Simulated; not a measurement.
**Relaxing sodium (dhcp)**

Computed with DFT, BLYP, plane waves (420 eV) with PAW, scalar-relativistic. The PAW files were generated under PBE, with cores re-solved for the functional.

k-point mesh 10×10×3, Fermi-Dirac smearing 0.1 eV, no spin polarisation. Cell and atoms relax.

Starting structure:

```yaml
crystal:
  lattice:
    - [3.7640418302, 0.0, 0.0]
    - [-1.8820209151, 3.2597558458, 0.0]
    - [0.0, 0.0, 12.2933606174]
  atoms:
    - { symbol: Na, position: [0.0, 0.0, 0.0] }
    - { symbol: Na, position: [0.0, 0.0, 0.5] }
    - { symbol: Na, position: [0.3333333333, 0.6666666667, 0.25] }
    - { symbol: Na, position: [0.6666666667, 0.3333333333, 0.75] }
hamiltonian:
  xc: blyp
  pseudopotentials:
    kind: paw
    paw:
      Na: "pseudopotentials/Na.paw"
basis:
  ecutwfc: 420
  fft_grid_basis: typed
kpoints:
  mp_grid: { grid: [10, 10, 3], shift: [0, 0, 0] }
magnetization:
  spin_polarized: false
scf:
  occupations: { method: fermi_dirac, width: 0.1 }
relax:
  max_steps: 60
  f_tol: 0.01
  cell: {}
output:
  write_density: true
  write_potential: true
  elf: true
  volumetric_format: npy
```

Question: What cell does the relaxation end in?

Answer: P6_3/mmc with a = 3.762 Å, c = 12.199 Å (c/a = 3.243); 37.39 Å³ per atom against 37.71 at the start (-0.9 %).

Question: How much energy does the relaxation gain?

Answer: 0.1 meV per atom.

The BLYP relaxation behind this (4 atoms in its input) took 10 s on 2 threads (processor not recorded). The program was a development build.
